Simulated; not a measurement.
**Relaxing cadmium (simple cubic)**

Method: DFT, r2SCAN, plane waves (500 eV) with PAW, scalar-relativistic. (PAW data from PBE, frozen cores regenerated.)

k-point mesh 11×11×11, Fermi-Dirac smearing 0.1 eV, no spin polarisation. Cell and atoms relax.

Starting structure:

```yaml
crystal:
  lattice:
    - [2.85668, 0.00000, 0.00000]
    - [0.00000, 2.85668, 0.00000]
    - [0.00000, 0.00000, 2.85668]
  atoms:
    - { symbol: Cd, position: [0.00000, 0.00000, 0.00000] }
```

Task: What cell does the relaxation end in?

Result: Pm-3m with a = 2.941 Å; 25.43 Å³ per atom against 23.31 at the start (9.1 %).

Task: How much energy does the relaxation gain?

Result: 26.8 meV per atom.

Run time: the r2SCAN relaxation behind this needed 14 s of wall time on one thread of Intel Xeon Platinum 8259CL (Skylake/Cascade Lake). The host was shared with other jobs. The program was a development build.
